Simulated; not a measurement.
Theory: DFT PBE, scalar-relativistic, plane waves, PAW. Settings: cutoff 420 eV, Γ-centred meshes spaced at most about 0.3 Å⁻¹, and about 0.25 Å⁻¹ or finer for metals (2π included), Gaussian smearing. No spin polarisation in the final relaxations.

Temperature and zero-point effects are left out.

Compare these two cells of BeTe₅, each relaxed at this level.

A.

```xyz
6
Lattice="3.5343 0.0000 0.0000 0.0000 3.5343 0.0000 0.0000 0.0000 12.6149" Properties=species:S:1:pos:R:3 pbc="T T T"
Be    1.7671    1.7671    0.0000
Te    1.7671    1.7671    4.1974
Te    1.7671    1.7671    8.4175
Te    0.0000    0.0000    1.4134
Te    0.0000    0.0000   11.2014
Te    0.0000    0.0000    6.3074
```

B.

```xyz
6
Lattice="6.8556 0.0000 0.0000 -3.4278 5.9371 0.0000 0.0000 0.0000 4.9612" Properties=species:S:1:pos:R:3 pbc="T T T"
Be    0.0000    0.0000    0.0000
Te    3.4278    0.0000    2.4806
Te    1.7139    2.9685    2.4806
Te   -1.7139    2.9685    2.4806
Te    0.0000    3.9581    0.0000
Te    3.4278    1.9790    0.0000
```

Question: Which form is favoured at zero pressure, and by what margin per atom?

Answer: A is lower, by 0.40 eV/atom. A has space group P4/mmm (No. 123), 26.3 Å³/atom and no gap on its mesh; B has space group P6/mmm (No. 191), 33.7 Å³/atom and no gap. Counting Te atoms around Be (those within 1.25 times the shortest such distance or 1.15 times the sum of covalent radii, 1.27 where that leaves under three; the shortest distance is added where it exceeds 1.18 times the sum of covalent radii), A has Be 8 from 2.9 Å and B has Be 18 from 4.0 Å. A holds Te–Te pairs (shortest 2.83 Å); in B the shortest Te–Te distance is 3.17 Å, near bonding range too. Even the lower one lies +0.40 eV/atom against the reference forms of the elements (uncorrected), so neither is stable at this level. In A, Be is surrounded by 8 Te at 2.87 Å, 4 Be at 3.53 Å and 2 Te at 4.20 Å; Te on a site of symmetry 4mm is surrounded by 4 Te at 3.27 Å, 4 Te at 3.53 Å, 4 Te at 3.74 Å, 1 Be at 4.20 Å and 1 Te at 4.22 Å; around Te on a second site of symmetry 4mm lie 1 Te at 2.83 Å, 4 Be at 2.87 Å, 4 Te at 3.53 Å and 4 Te at 3.74 Å; 1 more site not described. In B, around Be lie 6 Te at 3.96 Å and 12 Te at 4.23 Å (long against covalent radii, as for large ions); Te on a site of symmetry mmm is surrounded by 4 Te at 3.17 Å, 4 Te at 3.43 Å and 4 Be at 4.23 Å; around Te on a site of symmetry -6m2 lie 6 Te at 3.17 Å, 3 Te at 3.96 Å and 3 Be at 3.96 Å. Both come from invented guesses. A third cell relaxed alike, in P-62m, lies 143 meV/atom below the lower of the two.

Weakly bound directions are ill-defined at this level, which has no dispersion term (P4/mmm), and this can change margins and order among such cells. These runs have no spin–orbit coupling, which can matter for Te. Be atoms have no neighbour within bonding distance in P6/mmm, so such a cell has in effect fallen apart. Cells relaxed within their symmetry can be saddle points.

Run times: 3 of the runs behind this (PBE cell relaxation; inputs of 6 atoms) needed 4.3 to 6.8 min of wall time each, on one thread of Intel Xeon at 2.5 GHz (Skylake/Cascade Lake). Launch command: `dft run input.yaml --threads 1 --pin off --max-ram 2560MiB --backend cpu --events-out ev --progress --plain --runs-dir out`. The hosts were shared with other jobs. The program was a development build.
